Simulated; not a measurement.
**CsAu: stable or not**

It comes from a database structure that was distorted and then relaxed.

Theory: DFT PBE, scalar-relativistic, plane waves, PAW. Settings of the last relaxation (2-atom cell): 420 eV, 6×6×6 k points, Gaussian smearing of 0.02 eV, no spin polarisation.

Space group Pm-3m (No. 221). a = 4.374 Å, b = 4.374 Å, c = 4.374 Å, α = 90.00°, β = 90.00°, γ = 90.00°
| atom | site | symmetry | x | y | z |
| --- | --- | --- | --- | --- | --- |
| Cs | 1b | m-3m | 0.5000 | 0.5000 | 0.5000 |
| Au | 1a | m-3m | 0.0000 | 0.0000 | 0.0000 |

Energies over the elements count from the elements' standard structures at the same level, with no fitted energy shifts.

Problem. These tests were run: energy against the elements; random kick, then relaxation without symmetry; phonons on a 2×2×2 q mesh. What do they show?

Solution.

```
                                         test                         result
                  energy against the elements                 −0.321 eV/atom
random kick, then relaxation without symmetry                        returns
                    phonons on a 2×2×2 q mesh  no imaginary mode on the mesh
```

It fails none of these tests. Competing phases weren't compared here.

Spin–orbit coupling, which can matter for Au, is left out. The kick test ran on a coarse mesh. The run for the phonons used a 6×6×6 k mesh.

Wall times, where recorded: PBE single point (4 atoms), 8.1 s; PBE cell relaxation (2 runs, 2 to 4 atoms), 4.6 to 37 s each; PBE phonon run, 1.7 min. They ran on one thread of Intel Xeon at 2.7 GHz. Launch command: `dft run input.yaml --threads 1 --pin off --max-ram 2560MiB --backend cpu --events-out ev --progress --plain --runs-dir out`. This isn't a like-for-like benchmark. The hosts were shared with other jobs. The program was a development build.
